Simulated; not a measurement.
Theory: DFT PBE, scalar-relativistic, plane waves, PAW. Settings: cutoff 420 eV, Γ-centred meshes spaced at most about 0.3 Å⁻¹, and about 0.25 Å⁻¹ or finer for metals (2π included), Gaussian smearing. No spin polarisation.

Each guess is relaxed in cell and atoms at zero pressure, on a coarse mesh first where it starts far from rest and then on a converged one. The steps can't lower the symmetry of the start, but it can rise. Energies are static (0 K, no zero-point motion).

Two unrelaxed guesses for Mo4W:

A.

```
Mo W
1.0
     1.46696    0.84695   11.97766
    -1.46696    0.84695   11.97766
     0.00000   -1.69390   11.97766
Mo W
4 1
Direct
  0.10000 0.10000 0.10000
  0.70000 0.70000 0.70000
  0.30000 0.30000 0.30000
  0.90000 0.90000 0.90000
  0.50000 0.50000 0.50000
```

B.

```
Mo W
1.0
     1.46696    0.84695   11.97766
    -1.46696    0.84695   11.97766
     0.00000   -1.69390   11.97766
Mo W
4 1
Direct
  0.20000 0.20000 0.20000
  0.80000 0.80000 0.80000
  0.40000 0.40000 0.40000
  0.60000 0.60000 0.60000
  0.00000 0.00000 0.00000
```

Question: Where do they end, and which end is lower?

Answer: Both fall into one structure. A: R-3m at 17.9 Å³/atom → R-3m at 16.3 Å³/atom; B: R-3m at 17.9 Å³/atom → R-3m at 16.3 Å³/atom. Conventional cell: a = 3.004 Å, c = 31.263 Å. Around Mo on its first site lie 3 Mo at 2.71 Å, 3 W at 2.72 Å and 6 Mo at 3.00 Å; Mo on its second site is surrounded by 6 Mo at 2.70–2.71 Å and 6 Mo at 3.00 Å; W has 6 Mo at 2.72 Å and 6 W at 3.00 Å.

```yaml
crystal:
  lattice:
    - [1.50217, 0.86728, 10.42089]
    - [-1.50217, 0.86728, 10.42089]
    - [0.00000, -1.73456, 10.42089]
  atoms:
    - { symbol: Mo, position: [0.09950, 0.09950, 0.09950] }
    - { symbol: Mo, position: [0.69973, 0.69973, 0.69973] }
    - { symbol: Mo, position: [0.30028, 0.30028, 0.30028] }
    - { symbol: Mo, position: [0.90050, 0.90050, 0.90050] }
    - { symbol: W, position: [0.50000, 0.50000, 0.50000] }
```

Ends held by symmetry can be saddle points. This end isn't the lowest form computed: that has Mo and W ordered on bcc sites, space group I4/m (No. 87) and lies 0.38 eV/atom below it. Even the lowest of the cells shown lies +0.38 eV/atom against the elements. These runs have no spin–orbit coupling, which can matter for W.

Some structure types and database cells were kept out of the candidates from the start, so a known form may be missing.
